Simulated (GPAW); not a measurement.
# AlO in GPAW: the effect of functional

AlO:

```
CELL_PARAMETERS angstrom
2.76919 0.00000 0.00000
0.00000 2.76919 0.00000
0.00000 0.00000 2.76919
ATOMIC_POSITIONS crystal
Al 0.50000 0.50000 0.50000
O 0.00000 0.00000 0.00000
```

The cell was built by a generator and needn't be a form met in nature.

Alike in all runs:

```yaml
Program: GPAW 26.7.0
Task: relaxation of cell and atoms
Cutoff: 800 eV
Basis: pw
k_mesh: 8 × 8 × 8
Occupations: fermi-dirac, width 0.05 eV
Spin: no spin polarisation
```

Each run relaxes the cell or the atoms first.

```csv
functional,potentials or basis,relaxed volume (Å³/atom)
LDA,the program's PAW data sets (release 1.2.1) made for this functional,9.99
PBEsol,PAW data sets generated in the run's folder for this functional,10.28
BLYP,PAW data sets generated in the run's folder for this functional,10.99
AM05,PAW data sets generated in the run's folder for this functional,10.28
SCAN,GPAW PAW data sets (gpaw-data 1.2.1),10.26
TPSS,GPAW PAW data sets (gpaw-data 1.2.1),10.41
RPBE,the program's PAW data sets (release 1.2.1) made for this functional,?
PW91,PAW data sets generated in the run's folder for this functional,10.62
```

What does the run with functional RPBE give?

Relaxed volume 10.88 Å³/atom.

Caveats: the real-space grid changes only in steps as the cell moves; an odd number of electrons without spin polarisation forces a metal; a magnetic or distorted state may lie lower; the PAW data sets were made with another functional, which shifts forces and pressure a little (some runs); the relaxation stopped at its first step, so nothing moved (some runs).

Runs at the PBE level aren't shown here.

Timing: 8 timed runs behind this (inputs of 2 atoms) took 8.3 to 94 s of wall time each (median 20 s), on one thread of Arm Neoverse V2. For example: PW91 cell relaxation, 8.3 s; BLYP cell relaxation, 16 s; PBEsol cell relaxation, 19 s; AM05 cell relaxation, 20 s; TPSS cell relaxation, 84 s; SCAN cell relaxation, 94 s. This isn't a like-for-like benchmark. The hosts were shared with other jobs.
